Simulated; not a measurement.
**A plane-wave run on HfPd3**

The input, for the program (plane waves, PAW):

```yaml
crystal:
  lattice:
    - [5.529101, 0.0, 0.0]
    - [-2.764551, 4.788343, 0.0]
    - [0.0, 0.0, 9.033351]
  atoms:
    - { symbol: Pd, position: [0.5, 0.0, 0.0] }
    - { symbol: Pd, position: [0.5, 0.5, 0.5] }
    - { symbol: Pd, position: [0.0, 0.5, 0.0] }
    - { symbol: Pd, position: [0.5, 0.0, 0.5] }
    - { symbol: Pd, position: [0.5, 0.5, 0.0] }
    - { symbol: Pd, position: [0.0, 0.5, 0.5] }
    - { symbol: Hf, position: [0.3333, 0.6667, 0.25] }
    - { symbol: Hf, position: [0.6666, 0.3333, 0.75] }
    - { symbol: Hf, position: [0.0, 0.0, 0.0] }
    - { symbol: Hf, position: [0.0, 0.0, 0.5] }
    - { symbol: Pd, position: [0.833, 0.666, 0.25] }
    - { symbol: Pd, position: [0.167, 0.833, 0.75] }
    - { symbol: Pd, position: [0.334, 0.167, 0.25] }
    - { symbol: Pd, position: [0.167, 0.334, 0.75] }
    - { symbol: Pd, position: [0.833, 0.167, 0.25] }
    - { symbol: Pd, position: [0.666, 0.833, 0.75] }
  symmetry: { tolerance: 0.0003 }
kpoints:
  mp_grid: { grid: [7, 7, 4], shift: [0, 0, 0] }
magnetization:
  spin_polarized: false
scf:
  occupations: { method: fermi_dirac }
  lower_state_search: "off"
  max_iter: 200
hamiltonian:
  pseudopotentials: { kind: paw }
  xc: r2scan
basis:
  ecutwfc: 500
  fft_grid_basis: typed
output:
  forces: true
  stress: true
  eigenvalues: true
  bader: true
  populations: true
  elf: true
  write_potential: true
  volumetric_format: npy
  dos:
    e_range: [-12, 8]
    de: 0.05
    projected: { site_lists: { Hf: [Hf], Pd: [Pd] } }
checkpoint:
  read: saved_state
```

The run starts from an earlier solution of this cell. 

Parts of the output:

```
SCF iter   1: F=-146774.8790 eV  Δρ=2.37e-3  dr2=9.95e-3  dr2_τ=4.79e-3
SCF iter   2: F=-146774.8855 eV  Δρ=8.98e-4  dr2=6.86e-4  dr2_τ=4.96e-4
SCF iter   3: F=-146774.8857 eV  Δρ=4.85e-4  dr2=2.65e-4  dr2_τ=5.83e-5
SCF iter   4: F=-146774.8857 eV  Δρ=1.26e-4  dr2=4.14e-5  dr2_τ=2.98e-6
SCF iter   5: F=-146774.8861 eV  Δρ=8.75e-5  dr2=9.48e-6  dr2_τ=1.62e-6
SCF iter   6: F=-146774.8861 eV  Δρ=3.27e-5  dr2=2.87e-6  dr2_τ=2.78e-7
SCF iter   7: F=-146774.8861 eV  Δρ=1.30e-5  dr2=5.72e-7  dr2_τ=5.86e-8
SCF iter   8: F=-146774.8861 eV  Δρ=5.48e-6  dr2=4.89e-8  dr2_τ=6.69e-9
Free energy (F): -146774.8861 eV
Harris-Foulkes:  -146774.8861 eV  (|F-HF|=7.68e-9)
Internal energy: -146774.8060 eV  (E = F + TS)
E sigma→0 (E₀):  -146774.8460 eV
Entropy (-TS):   -0.0801 eV (-5.004 meV/atom)
Fermi energy:    23.1931 eV
--- Forces (eV/Å), atoms counted from 1 ---
  atom   1  Pd     0.0000     0.0000     0.0000
  atom   2  Pd     0.0000     0.0000     0.0000
  atom   3  Pd     0.0000     0.0000     0.0000
  atom   4  Pd     0.0000     0.0000     0.0000
  atom   5  Pd     0.0000     0.0000     0.0000
  atom   6  Pd     0.0000     0.0000     0.0000
  atom   7  Hf     0.0000     0.0000     0.0000
  atom   8  Hf     0.0000     0.0000     0.0000
  atom   9  Hf     0.0000     0.0000     0.0000
  atom  10  Hf     0.0000     0.0000     0.0000
  atom  11  Pd     0.0000    -0.4523     0.0000
  atom  12  Pd     0.3917    -0.2261     0.0000
  atom  13  Pd     0.3917     0.2261     0.0000
  atom  14  Pd     0.0000     0.4523     0.0000
  atom  15  Pd    -0.3917     0.2261     0.0000
  atom  16  Pd    -0.3917    -0.2261     0.0000
--- Stress (GPa, compression-positive) ---
       11.7323       0.0000       0.0000
        0.0000      11.7323       0.0000
        0.0000       0.0000      12.9736
  P = ⅓ Tr σ = 12.1461 GPa (121.461 kbar)
```

Origin: a known structure type with other elements, at an estimated volume, so it need not be a known compound.

Time and hardware: the run behind this (16 atoms in its input) took 5.2 min (wall time) on one thread (processor not recorded). The program was a development build.
